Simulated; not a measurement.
Relaxation: CsYZnS₃

The input file (plane waves):

```yaml
crystal:
  lattice:
    - [4.050548, 0.0, 0.0]
    - [2.025274, -7.734719, 0.0]
    - [0.0, 0.0, -10.689949]
  atoms:
    - { symbol: Cs, position: [0.74095, 0.5181, 0.75] }
    - { symbol: Cs, position: [0.25905, 0.4819, 0.25] }
    - { symbol: S, position: [0.3813, 0.2374, 0.9422] }
    - { symbol: S, position: [0.6187, 0.7626, 0.4422] }
    - { symbol: S, position: [0.6187, 0.7626, 0.0578] }
    - { symbol: S, position: [0.3813, 0.2374, 0.5578] }
    - { symbol: "Y", position: [0.0, 0.0, 0.0] }
    - { symbol: "Y", position: [0.0, 0.0, 0.5] }
    - { symbol: S, position: [0.05435, 0.8913, 0.75] }
    - { symbol: S, position: [0.94565, 0.1087, 0.25] }
    - { symbol: Zn, position: [0.45945, 0.0811, 0.75] }
    - { symbol: Zn, position: [0.54055, 0.9189, 0.25] }
  symmetry: { tolerance: 0.0003 }
kpoints:
  mp_grid: { grid: [6, 6, 2], shift: [0, 0, 0] }
magnetization:
  spin_polarized: false
scf:
  occupations: { method: fermi_dirac, width: 0.0126 }
  lower_state_search: "off"
hamiltonian:
  pseudopotentials: { kind: paw }
  xc: r2scan
basis:
  ecutwfc: 500
  fft_grid_basis: typed
relax:
  max_steps: 40
output:
  forces: true
  stress: true
  eigenvalues: true
  populations: true
  elf: true
  write_potential: true
  volumetric_format: npy
  dos:
    e_range: [-12, 8]
    de: 0.05
    projected: { site_lists: { Cs: [Cs], S: [S], "Y": ["Y"], Zn: [Zn] } }
  write_density: true
  bader: false
checkpoint:
  read: saved_state
```

The command:

```bash
dft run input.yaml --threads 2 --pin off --max-ram 3584MiB --backend cpu --events-out ev --progress --plain --runs-dir out
```

Origin of the cell: a known structure type with other elements, at an estimated volume, so it need not be a known compound.

The saved state is a converged single point of the same cell.

Output (shortened):

```
Warning: output.stress: scf.convergence.dr2_threshold = 1e-7 eV (the SCF's general default) is looser than the 1.2e-9 eV advised for a printed stress (1e-10 eV for each atom of the cell: 12). […]
Pseudopotentials: kind: paw
Pseudopotential: Cs, paw, valence charge 9, recommended cutoff 500 eV (meta_gga), Cs.paw
Pseudopotential: S, paw, valence charge 6, recommended cutoff 500 eV (meta_gga), S.paw
Pseudopotential: Y, paw, valence charge 11, recommended cutoff 500 eV (meta_gga), Y.paw
Pseudopotential: Zn, paw, valence charge 12, recommended cutoff 500 eV (meta_gga), Zn.paw
Functional definition: r2SCAN
  exchange = r2scan_x(k0 = k0, k1 = k1, a1 = a1)
  correlation = r2scan_c
Crystal: 12 atoms, lattice volume = 334.915 Å³
Basis set: ecut = 500 eV, 8533 PW (Γ), exchange–correlation on 120×240×320 points (64 copies of the dense FFT grid, shifted against one another)
[… 17 lines left out …]
Initial density: read from a saved state, or passed on in memory by an earlier SCF of this step, an earlier step, the calling program or the single point that the run made first
Functional: x = r2scan, c = r2scan; τ floored in thin density (d = 2e-4 eV/Å³)
SCF iter   1: F=-31198.696048 eV  HF=-31198.692632 eV  Δρ=6.74e-4  dr2=8.01e-4  dr2_τ=5.30e-4
SCF iter   2: F=-31198.696536 eV  HF=-31198.696331 eV  Δρ=3.50e-4  dr2=1.87e-4  dr2_τ=8.36e-5
SCF iter   3: F=-31198.696630 eV  HF=-31198.696630 eV  Δρ=6.59e-5  dr2=1.61e-5  dr2_τ=1.19e-6
SCF iter   4: F=-31198.696551 eV  HF=-31198.696561 eV  Δρ=5.13e-5  dr2=6.74e-6  dr2_τ=1.15e-7
SCF iter   5: F=-31198.696558 eV  HF=-31198.696558 eV  Δρ=1.78e-5  dr2=5.94e-7  dr2_τ=1.46e-7
SCF iter   6: F=-31198.696558 eV  HF=-31198.696558 eV  Δρ=4.21e-6  dr2=4.44e-8  dr2_τ=9.87e-9
relax step   1: F+E_penalty+E_count = -31198.696558 eV  Δ(F+E_penalty+E_count) = +0.000e0 eV  max|allowed force component| = 7.964e-1 eV/Å  Δτ_max = 0.0000 Å  (6 SCF iters, accepted)
relax step   2: F+E_penalty+E_count = -31198.735190 eV  Δ(F+E_penalty+E_count) = -3.863e-2 eV  max|allowed force component| = 8.261e-1 eV/Å  Δτ_max = 0.1942 Å  (6 SCF iters, dr2 threshold 3.96e-5 eV, accepted)
relax step   3: F+E_penalty+E_count = -31198.933638 eV  Δ(F+E_penalty+E_count) = -1.984e-1 eV  max|allowed force component| = 8.312e-2 eV/Å  Δτ_max = 0.0999 Å  (6 SCF iters, dr2 threshold 4.27e-5 eV, accepted)
relax step   4: F+E_penalty+E_count = -31198.937306 eV  Δ(F+E_penalty+E_count) = -3.668e-3 eV  max|allowed force component| = 3.531e-2 eV/Å  Δτ_max = 0.0136 Å  (6 SCF iters, dr2 threshold 4.32e-7 eV, accepted)
relax step   5: F+E_penalty+E_count = -31198.937619 eV  Δ(F+E_penalty+E_count) = -3.123e-4 eV  max|allowed force component| = 1.058e-2 eV/Å  Δτ_max = 0.0040 Å  (6 SCF iters, accepted)
relax step   6: F+E_penalty+E_count = -31198.937654 eV  Δ(F+E_penalty+E_count) = -3.556e-5 eV  max|allowed force component| = 1.193e-3 eV/Å  Δτ_max = 0.0027 Å  (5 SCF iters, accepted)
SCF 7 converged in 2 iterations: F = -31198.937654 eV  dr2 = 1.22e-8
SCF converged after 2 iterations
Free energy (F): -31198.937654 eV
Harris-Foulkes:  -31198.937654 eV  (|F-HF|=4.29e-10)
Internal energy: -31198.937654 eV  (E = F + TS)
E sigma→0 (E₀):  -31198.937654 eV
Fermi energy:    6.412083 eV
--- Per-component energies (eV) ---
  E_band       = -450.522332
  E_kinetic    = 1796.958056
  E_local      = -8396.378370  (includes V_loc(G=0)·N_el)
  E_nonlocal   = 1561.553003
  E_hartree    = 3453.919701
  E_xc         = -1465.698510
  E_vxc        = -1401.951788  (∫ρ·V_xc dr)
  E_paw        = -23226.310601  (= ΣΔE_a)
  E_vpaw       = -988.914668  (= ΣTr[D̂ρ^β])
  E_aug_tail   = -0.000090  (compensation charges beyond the density's cutoff)
  E_vtau       = 70.377391  (kinetic-family band-sum trace: ∫τ·v_τ [+ j·A + Jᵃ·Aᵃ] dr)
  E_ewald      = -4921.748857
  E_core_change = -1.231986  (= ΣΔE_core)
  E_smearing   = -0.000000  (= −TS)
  Σ components = -31198.937654   (vs F -31198.937654, Δ=0.00e0)
--- Forces (eV/Å), atoms counted from 1 ---
  atom   1  Cs     0.000000     0.000966     0.000000
  atom   2  Cs     0.000000    -0.000966     0.000000
  atom   3  S      0.000000     0.000118     0.000049
  atom   4  S      0.000000    -0.000118     0.000049
  atom   5  S      0.000000    -0.000118    -0.000049
  atom   6  S      0.000000     0.000118    -0.000049
  atom   7  Y      0.000000     0.000000    -0.000000
  atom   8  Y      0.000000     0.000000     0.000000
  atom   9  S      0.000000    -0.001184     0.000000
  atom  10  S      0.000000     0.001184     0.000000
  atom  11  Zn     0.000000    -0.000189     0.000000
  atom  12  Zn     0.000000     0.000189     0.000000
  max |Σ_I F_I| component: 8.67e-19 eV/Å
--- Stress (GPa, compression-positive) ---
       -0.819421       0.000000       0.000000
        0.000000      -0.158311       0.000000
        0.000000       0.000000      -0.927475
  P = ⅓ Tr σ = -0.6351 GPa (-6.351 kbar)
--- Relaxed structure (6 steps of the walk, 6 accepted, 0 SCFs on fresh bases) ---
  F+E_penalty+E_count = -31198.937654 eV   max|allowed force component| = 1.193e-3 eV/Å
  atoms:
    - { symbol: Cs, position: [0.739992, 0.520017, 0.750000] }
    - { symbol: Cs, position: [0.260008, 0.479983, 0.250000] }
    - { symbol: S, position: [0.387183, 0.225635, 0.937542] }
    - { symbol: S, position: [0.612817, 0.774365, 0.437542] }
    - { symbol: S, position: [0.612817, 0.774365, 0.062458] }
    - { symbol: S, position: [0.387183, 0.225635, 0.562458] }
    - { symbol: Y, position: [0.0, 0.0, -1.039e-19] }
    - { symbol: Y, position: [0.0, 0.0, 0.500000] }
    - { symbol: S, position: [0.049629, 0.900742, 0.750000] }
    - { symbol: S, position: [0.950371, 0.099258, 0.250000] }
    - { symbol: Zn, position: [0.460798, 0.078403, 0.750000] }
    - { symbol: Zn, position: [0.539202, 0.921597, 0.250000] }
--- Löwdin populations: 12 sites ---
  site symbol       q [e]
     0     Cs      8.2291
     1     Cs      8.2291
     2      S      6.8173
     3      S      6.8173
     4      S      6.8173
     5      S      6.8173
     6      Y     10.2632
     7      Y     10.2632
     8      S      6.8536
     9      S      6.8536
    10     Zn     10.6685
    11     Zn     10.6685
  spilling = 0.007016 (of n_electrons = 100.000000)
```

The starting structure.

Space group Cmcm (No. 63); the run's cell has a = 4.051 Å, b = 7.995 Å, c = 10.690 Å, α = 90.00°, β = 90.00°, γ = 75.33°. Shortest distances: S–Zn 2.38 Å, S–Y 2.80 Å, Y–Zn 3.41 Å, Cs–S 3.53 Å.

The relaxed structure.

Space group Cmcm (No. 63); the run's cell has a = 4.051 Å, b = 7.995 Å, c = 10.690 Å, α = 90.00°, β = 90.00°, γ = 75.33°. Shortest distances: S–Zn 2.31 Å, S–Y 2.76 Å, Y–Zn 3.41 Å, Cs–S 3.57 Å.

```
Free energy lowered by  : 20.1 meV/atom
Final pressure          : -0.64 GPa
Relaxation steps listed : 6
Gap on the mesh         : 3.14 eV
```

Caveats: the SCF threshold is looser than advised for a stress; the relaxation held the start's symmetry, so the end may be a saddle point.

It ran for 5 min on 2 threads of Arm Neoverse V1 (shared host), peak memory 1.7 GiB, from a saved density.
